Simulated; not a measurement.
An input:

```yaml
crystal:
  lattice:
    - [-2.8182382813, 2.8250112762, 1.1680200677]
    - [2.8250112762, -2.8182382813, 1.1680200677]
    - [1.5183166497, 1.5183166497, -1.155615315]
  atoms:
    - { symbol: Co, position: [0.0002997818, 0.9997002182, 0.0], spin: 1.968 }
    - { symbol: Co, position: [0.7497002182, 0.2502997818, 0.5], spin: 1.968 }
hamiltonian:
  xc: r2scan
  pseudopotentials:
    kind: paw
    paw:
      Co: "pseudopotentials/Co.paw"
basis:
  ecutwfc: 500
  fft_grid_basis: typed
kpoints:
  mp_grid: { grid: [17, 17, 16], shift: [0, 0, 0] }
magnetization:
  spin_polarized: true
scf:
  occupations: { method: fermi_dirac, width: 0.05 }
  lower_state_search: "off"
output:
  stress: true
```

Terminal output

```
Engine: dft, x86_64-unknown-linux-gnu
Pseudopotentials: kind: paw
Pseudopotential: Co, paw, valence charge 17, recommended cutoff 500 eV (meta_gga) 
Functional definition: r2SCAN
  parameter k0 = 0.174
  parameter k1 = 0.065
  parameter a1 = 4.9479
  exchange = r2scan_x(k0 = k0, k1 = k1, a1 = a1)
  correlation = r2scan_c
Crystal: 2 atoms, lattice volume = 20.060 Å³
Basis set: ecut = 500 eV, 521 PW (Γ), exchange–correlation on 128×128×72 points (64 copies of the dense FFT grid, shifted against one another)
Bands: 23, of which v1, the nominal top of the filled ones, is band 17 counted from 1 (16 counted from 0)
Symmetry: 4 space group operations
Space group: C2/c (ITA 15), of the structure as read, at distance tolerance 2.7e-5 Å
Magnetic group: BNS 15.85 (UNI 92), of the structure as read, at distance tolerance 2.7e-5 Å
k-points: 1233 of 4624
Non-local potential: Co, projectors of the file, l = 0: 3, l = 1: 2, l = 2: 3, l = 3: 1
PAW form: soft (Blöchl's): semilocal exchange-correlation on the pseudo side does not see the compensation charge
PAW frozen core: Co, regenerated for the run's functional (the file was generated under x = pbe(κ = 0.804, μ = 0.2195149727645171), c = pbe(β = 0.06672455060314922))
PAW one-centre angular grid: Co, 590 points (default); XC on 160 Gauss nodes
Initial density: superposition of atomic densities (chi_scale 0.1, normalization cell)
Starting moments: Σ|m| = 3.936 μB on 2 of 2 sites
Initial wavefunctions: pseudopotential atomic-orbital guess
Functional: x = r2scan, c = r2scan; τ floored in thin density (d = 2e-4 eV/Å³)
iter 1 solved again at ethr=6.00e-4 eV; its pass at ethr=3.10e-3 eV (dr2=2.04e-1 eV) is discarded
SCF iter   1: F=-10262.542649 eV  HF=-10262.157956 eV  |F-HF|=3.85e-1  |Δ(HF+E_count)|=         —  Δρ=5.44e-2 (↑2.21e-2 ↓5.44e-2)  dr2=2.04e-1  dr2_τ=8.74e-2  dr2_m=2.30e-1  M=3.522 μB ∫|m|=3.591 μB  β_m=0.30  ethr=6.00e-4  ⟨swp⟩=1.0  Hψ=311829  notcnv=0
SCF iter   2: F=-10262.691320 eV  HF=-10262.459923 eV  |F-HF|=2.31e-1  |Δ(HF+E_count)|=   3.02e-1  Δρ=3.43e-2 (↑2.43e-2 ↓3.43e-2)  dr2=2.89e-2  dr2_τ=1.15e-2  dr2_m=1.47e-1  M=3.503 μB ∫|m|=3.642 μB  β_m=1.00  ethr=5.99e-4  ⟨swp⟩=2.3  Hψ=104882  notcnv=0  defer=1  κ⁻¹=1.0e0(r=1)
SCF iter   3: F=-10262.763022 eV  HF=-10262.635554 eV  |F-HF|=1.27e-1  |Δ(HF+E_count)|=   1.76e-1  Δρ=1.52e-2 (↑9.54e-3 ↓1.52e-2)  dr2=1.29e-2  dr2_τ=5.36e-4  dr2_m=2.13e-2  M=3.472 μB ∫|m|=3.798 μB  β_m=1.00  ethr=8.49e-5  ⟨swp⟩=2.8  Hψ=137604  notcnv=0  defer=102  κ⁻¹=9.3e-3(r=2)
SCF iter   4: F=-10262.785439 eV  HF=-10262.702855 eV  |F-HF|=8.26e-2  |Δ(HF+E_count)|=   6.73e-2  Δρ=9.37e-3 (↑9.37e-3 ↓2.82e-3)  dr2=9.01e-3  dr2_τ=7.17e-5  dr2_m=4.20e-3  M=3.472 μB ∫|m|=3.871 μB  β_m=1.00  ethr=3.81e-5  ⟨swp⟩=2.4  Hψ=134977  notcnv=0  defer=937  κ⁻¹=9.6e-4(r=3)
SCF iter   5: F=-10262.794242 eV  HF=-10262.739914 eV  |F-HF|=5.43e-2  |Δ(HF+E_count)|=   3.71e-2  Δρ=5.29e-3 (↑5.29e-3 ↓2.43e-3)  dr2=1.89e-3  dr2_τ=1.30e-4  dr2_m=1.90e-3  M=3.485 μB ∫|m|=3.912 μB  β_m=1.00  ethr=2.65e-5  ⟨swp⟩=2.1  Hψ=97112  notcnv=0  defer=974  κ⁻¹=3.8e-4(r=4)
Error: SIGTERM received: cancelled by the caller after 5 completed SCF iterations
```

The calculation hadn't finished when its time ran out.

Timing: the r2SCAN equation of state behind this (2 atoms in its input) was stopped at its time limit after 2 min of wall time on 2 threads of Intel Xeon Platinum 8259CL (Skylake/Cascade Lake). The command was `dft run input.yaml --threads 2 --pin off --max-ram 6144MiB --backend cpu --events-out ev --progress --plain --runs-dir out`. The host was shared with other jobs. The program was a development build.
